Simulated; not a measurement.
All numbers below come from an electronic-structure code, DFT PBE, scalar-relativistic, plane waves, PAW. The final run on the 8-atom cell used 420 eV, a Γ-centred 6×6×8 mesh, 0.10 eV smearing and no spin polarisation.

The zero of energy is the elements' standard structures at the same level (O₂ as a molecule); no fitted shifts are applied.

Question: Suggest a trial structure for a hexagonal metal made of La and O, with a formation energy near −1.28 eV/atom and a density near 6.21 g/cm³, in a cell of 8 atoms. Its symmetry should be P6_3/mcm (No. 193).

Answer: La₃O, space group P6_3/mcm (No. 193). Around La lie 2 O at 2.57 Å and 12 La at 3.62–4.01 Å; O has 6 La at 2.57 Å and 2 O at 2.94 Å.

```
La O
1.0
     6.74378    0.00000    0.00000
    -3.37189    5.84028    0.00000
     0.00000    0.00000    5.87563
La O
6 2
Direct
  0.31350 0.00000 0.25000
  0.31350 0.31350 0.75000
  0.00000 0.31350 0.25000
  0.68650 0.00000 0.75000
  0.68650 0.68650 0.25000
  0.00000 0.68650 0.75000
  0.00000 0.00000 0.00000
  0.00000 0.00000 0.50000
```

The volume per atom is 28.93 Å³ and the density is 6.21 g/cm³. The formation energy is −1.28 eV/atom and the gap on the 6×6×8 mesh of the 8-atom cell is 0 eV (a metal).

The cell was found from a structure generator's guess, not taken from experiment. Other answers may fit too; this one was computed.

Symmetry constrained the relaxation, so the result can be a saddle point.

Wall-clock times with 8 atoms in the input, where recorded: PBE single point, 6.6 s; PBE cell relaxation (2 runs), 41 s to 2.2 min each. They ran on one thread of Intel Xeon 6975P-C (Granite Rapids). Launch command: `dft run input.yaml --threads 1 --pin off --max-ram 2560MiB --backend cpu --events-out ev --progress --plain --runs-dir out`. This isn't a like-for-like benchmark. The hosts were shared, and the program was a development build.
